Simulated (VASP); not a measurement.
Wanted: the native input for a VASP 6.6.1 run.

```
Task                               : single point
Functional                         : HSE06
Potentials or basis                : VASP PAW PBE potentials, release 64 (Cs_sv, I)
Cutoff                             : 520 eV
k mesh                             : 4 × 4 × 4
Occupations                        : gaussian, width 0.01 eV
Spin                               : no spin polarisation
Dipole correction                  : no
Exchange at q = 0                  : truncated
Grid for exact exchange (PRECFOCK) : Normal
Screening parameter                : 0.2079 1/A
Further INCAR settings             : ALGO = Normal; EDIFF = 1e-06; NBANDS = 15
```

The system is CsI.

```
Cs I
1.0
     0.00000    4.29191    4.49704
     4.29191    0.00000    4.49704
     4.29191    4.29191    0.00000
Cs I
1 1
Direct
  0.00000 0.00000 0.00000
  0.25000 0.25000 0.25000
```

The cell was built by a generator and needn't be a form met in nature.

The cell isn't the ideal one: epitaxial_xy strain -1.8%.

One way to write it, as run:

POSCAR

```
CsI
1.0
    0.0000000000      4.2919093471      4.4970404923
    4.2919093471      0.0000000000      4.4970404923
    4.2919093471      4.2919093471      0.0000000000
Cs I
1 1
Direct
    0.0000000000      0.0000000000      0.0000000000
    0.2500000000      0.2500000000      0.2500000000
```

INCAR.step1

```
PREC = Accurate ; ENCUT = 520
EDIFF = 1E-5 ; ISMEAR = 0
SIGMA = 0.01 ; LREAL = False
LASPH = True ; NELM = 100
ALGO = Normal ; ISIF = 2
LWAVE = True ; LCHARG = False
GGA = PE ; NBANDS = 15
```

INCAR.step2

```
PREC = Accurate ; ENCUT = 520
EDIFF = 1E-6 ; ISMEAR = 0
SIGMA = 0.01 ; LREAL = False
LASPH = True ; NELM = 100
ALGO = Normal ; ISIF = 2
LWAVE = False ; LCHARG = False
GGA = PE ; LHFCALC = True
HFSCREEN = 0.2079 ; PRECFOCK = Normal
ISTART = 1 ; NBANDS = 15
```

KPOINTS

```
Automatic mesh
0
Gamma
  4 4 4
```

Potentials or basis: VASP PAW PBE potentials, release 64 (Cs_sv, I).

The run is started by

```bash
$ cat potpaw_PBE.64/Cs_sv/POTCAR potpaw_PBE.64/I/POTCAR > POTCAR
$ cp INCAR.step1 INCAR
$ mpirun -np 1 vasp_std > vasp.out
$ cp INCAR.step2 INCAR
$ mpirun -np 1 vasp_std > vasp.out
```

It gave:

| Quantity | Value |
| --- | --- |
| Pressure | 0.0 GPa |
| Band gap on the k mesh | 4.63 eV, indirect (least direct gap 4.77 eV) |

Caveat: the PAW data sets were made with another functional, which shifts forces and pressure a little; spin-orbit coupling is left out, which moves the levels of the heavy elements.

Wall time 13 min on 1 thread of Intel(R) Xeon(R) 6975P-C (Granite Rapids), with other jobs on the host, peak memory 0.46 GiB.
